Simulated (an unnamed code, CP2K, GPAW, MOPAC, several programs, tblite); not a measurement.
**What each method gives for Hg₂SO (ordering on zincblende)**

Hg₂SO, ordered on the zincblende lattice (P-4m2) with 4 atoms a cell, relaxed with r2SCAN in the unnamed code, was computed with several methods. Space group P-4m2 (No. 115), tetragonal; conventional cell a = 3.983 Å, c = 5.415 Å, 21.47 Å³ an atom. Around O lie 4 Hg at 2.29 Å; around Hg lie 2 O at 2.29 Å and 2 S at 2.54 Å; around S lie 4 Hg at 2.54 Å. Spin-unpolarised throughout. Whether this structure exists isn't addressed.

```
CELL_PARAMETERS angstrom
3.98265 0.00000 0.00000
0.00000 3.98265 0.00000
0.00000 0.00000 5.41479
ATOMIC_POSITIONS crystal
O 0.00000 0.00000 0.00000
Hg 0.00000 0.50000 0.79003
S 0.50000 0.50000 0.50000
Hg 0.50000 0.00000 0.20997
```

Gaps and times are for a single point on this cell; volume and bulk modulus come from each method's own relaxation or energy curve at fixed shape, which is too stiff where a cell has free coordinates or axes. Times are rough, from shared hosts (Arm Neoverse V1), and each method has its own mesh and cell size. A double dagger marks a value from a curve with shape and coordinates held. A star marks a curve whose lowest point is an end point. PM6 (MOPAC), PM7 (MOPAC), GFN1-xTB (tblite), GFN2-xTB (tblite) treat a cluster of cells at its zone centre, which samples few k points: where these miss a band edge, the gap comes out too large for that reason alone. Gaps from k meshes are read at a limited set of points (mesh, symmetry points, PBE's band edges), so each method's own least gap may be somewhat smaller. xTB and the PM methods were fitted mostly to molecules, and can miss a solid's gap by electronvolts. Minimal bases can be far off for gaps. d marks a direct gap, i an indirect one (no mark: not told apart), a dash a value that wasn't computed or didn't pass its checks.

| method | kind | gap (eV) | own volume (Å³/atom) | bulk modulus (GPa) | atoms computed | processor time |
| --- | --- | --- | --- | --- | --- | --- |
| light PBE (260 eV and a coarse mesh) | light plane-wave | 0 | – | – | 4 | 1.7 s |
| GFN1-xTB (tblite) | tight binding | 0 | 19.41*‡ | 50*‡ | 72 | – |
| PM6 (MOPAC) | semi-empirical | 4.98 | – | – | 72 | – |
| GFN2-xTB (tblite) | tight binding | 0 | 23.85*‡ | 20*‡ | 72 | – |
| PM7 (MOPAC) | semi-empirical | 3.83 | 18.95*‡ | 132*‡ | 72 | – |
| PBE/SZV (CP2K) | small basis | 0 | 22.85‡ | 75‡ | 4 | – |
| PBE | semilocal | 0 | 22.33 | 63‡ | 4 | 13 s |
| PBE/single zeta (GPAW) | small basis | 0.05 d | – | – | 4 | – |
| r2SCAN | semilocal | 0 | 21.47 | 75‡ | 4 | 27 s |
| PBE/DZVP (CP2K) | small basis | 0 | 22.59‡ | 61‡ | 4 | – |

Volumes against r2SCAN's: PBE +4.0 %.

With PBE and r2SCAN the bands overlap or touch, or nearly. Semilocal functionals can close a real gap, so this doesn't show a metal; small gaps of other methods may in turn close between the points read or with spin-orbit coupling, and the solid may be a semimetal.

Spin-orbit coupling is left out; in compounds of Pb, Bi, Tl or Hg it can lower a gap by up to about 1 eV, split its edges or invert the bands.
